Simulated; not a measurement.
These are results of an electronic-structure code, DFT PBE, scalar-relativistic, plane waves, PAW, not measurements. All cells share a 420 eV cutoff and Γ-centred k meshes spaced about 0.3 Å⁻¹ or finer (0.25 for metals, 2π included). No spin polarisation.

All energies are static (0 K, no zero-point motion).

Two relaxed structures of Li₂Y₂Sn:

A.

Space group P4/mmm (No. 123). a = 3.596 Å, b = 3.596 Å, c = 9.798 Å, α = 90.00°, β = 90.00°, γ = 90.00°
```tsv
atom	site	symmetry	x	y	z
Li	2e	mmm.	0.5000	0.0000	0.5000
Y	2h	4mm	0.5000	0.5000	0.2048
Sn	1a	4/mmm	0.0000	0.0000	0.0000
```

B.

Space group P-6m2 (No. 187). a = 4.453 Å, b = 4.453 Å, c = 8.001 Å, α = 90.00°, β = 90.00°, γ = 120.00°
```
atom  site  symmetry       x       y       z
  Li    1f      -6m2  0.6667  0.3333  0.5000
  Li    1e      -6m2  0.6667  0.3333  0.0000
   Y    2h       3m. 0.3333  0.6667  0.7406
  Sn    1b      -6m2  0.0000  0.0000  0.5000
```

Question: Which is lower in energy, and by how much?

Answer: A is lower, by 28 meV/atom. A has space group P4/mmm (No. 123), 25.3 Å³/atom and no gap on its mesh; B has space group P-6m2 (No. 187), 27.5 Å³/atom and no gap. Counting all near atoms (those within 1.25 times the shortest distance at each site; a plus sign parts nearer from farther groups; a slash parts the counts of unlike sites), A has Li 4, Y 12+1, Sn 8+4 and B has Li 6+2/3+6, Y 9+1, Sn 3+6. The denser one is the lower, and pressure would at first widen the difference. In A, Li has 4 Li at 2.54 Å and 4 Y at 3.41 Å; Y has 4 Sn at 3.24 Å, 4 Li at 3.41 Å, 4 Y at 3.60 Å and 1 Y at 4.01 Å; around Sn lie 8 Y at 3.24 Å and 4 Sn at 3.60 Å. In B, Li on its first site is surrounded by 3 Sn at 2.57 Å and 6 Y at 3.21 Å; Y has 3 Sn at 3.21 Å, 6 Li at 3.21–3.30 Å, 1 Y at 3.85 Å and 1 Y at 4.15 Å; Sn has 3 Li at 2.57 Å and 6 Y at 3.21 Å; 1 more site not described. Both come from trial cells of a structure search, whose lowest cell (P4/mbm, 23.4 Å³/atom) lies 140 meV/atom below the lower of the two.

The k mesh leaves some 4 meV/atom of noise in the energy of each metallic cell. Cells relaxed within their symmetry can be saddle points. Some structure types and database cells were kept out of the candidates from the start, so a known form may be missing.

Timing: 3 of the runs behind this (PBE cell relaxation; inputs of 5 to 10 atoms) took 24 to 86 s of wall time each, on one thread of Intel Xeon 6975P-C (Granite Rapids). Launch command: `dft run input.yaml --threads 1 --pin off --max-ram 2560MiB --backend cpu --events-out ev --progress --plain --runs-dir out`. The hosts were shared, and the program was a development build.
